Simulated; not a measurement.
**Polymorphs of Al₃BAs₄**

The calculation used DFT PBE, scalar-relativistic, plane waves, PAW. Settings: cutoff 420 eV, Γ-centred meshes spaced at most about 0.3 Å⁻¹ (2π included), Gaussian smearing. No spin polarisation.

Formation energies are uncorrected and refer to the elements' standard structures at the same level.

Temperature and zero-point effects are left out. Only the structures computed here compete, so a lower one can exist. Kohn–Sham gaps at this level usually fall short of measured ones. The reference form of As is held partly by dispersion forces, which this level lacks.

Invented guesses were relaxed alike, and ends that match in structure were merged. ΔE counts from the first row. Coordination counts As atoms around Al and B (those within 1.25 times the shortest such distance or 1.15 times the sum of covalent radii; a plus sign parts nearer from farther groups). The ends were matched against large subsets of the Crystallography Open Database and the Materials Project, so a missing match doesn't prove that a structure is unreported.

```tsv
#	reached from	type and space group	atoms	Å³/atom	coordination	ΔE (meV/atom)	gap on mesh (eV)	in databases
1	Al and B ordered on zinc blende sites	P-43m (No. 215)	8	20.9	Al 4, B 4	0	0.54	no match
2	Al and B ordered on zinc blende sites	P-4m2 (No. 115)	8	21.0	Al 4, B 4	16	0.89	no match
3	Al and B ordered on zinc blende sites	Amm2 (No. 38)	8	21.0	Al 4, B 4	23	0.40	no match
4	Al and B ordered on wurtzite sites	P3m1 (No. 156)	8	21.1	Al 4, B 1+3	40	0.15	no match
```

The lowest: Space group P-43m (No. 215), cubic, a = 5.509 Å. Around Al lie 4 As at 2.46 Å; around B lie 4 As at 2.17 Å; around As lie 1 B at 2.17 Å and 3 Al at 2.46 Å. Its energy over the elements is −0.239 eV/atom. Whether it is stable depends on the other phases of the system, which aren't compared here. An observed structure of this formula, if there is one, may be missing.

Space group P-43m (No. 215). a = 5.509 Å, b = 5.509 Å, c = 5.509 Å, α = 90.00°, β = 90.00°, γ = 90.00°
```json
{"atom": "Al", "site": "3c", "symmetry": "-42.m", "x": "0.5000", "y": "0.0000", "z": "0.5000"}
{"atom": "B", "site": "1a", "symmetry": "-43m", "x": "0.0000", "y": "0.0000", "z": "0.0000"}
{"atom": "As", "site": "4e", "symmetry": ".3m", "x": "0.2277", "y": "0.7723", "z": "0.7723"}
```

The second: Space group P-4m2 (No. 115), tetragonal, a = 3.861 Å, c = 11.255 Å. Around Al on a site of symmetry 2mm lie 4 As at 2.44–2.45 Å; around Al on a site of symmetry -4m2 lie 4 As at 2.44 Å; around B lie 4 As at 2.24 Å; around As on its first site lie 4 Al at 2.44 Å; 1 more site not described. Counting As atoms around Al and B, the first and the second both have Al 4, B 4. Shaken at random and relaxed again, row 2 came back. Cells without such a test can be saddle points. Some types were kept out of the candidates beforehand, so the set may lack a known form.
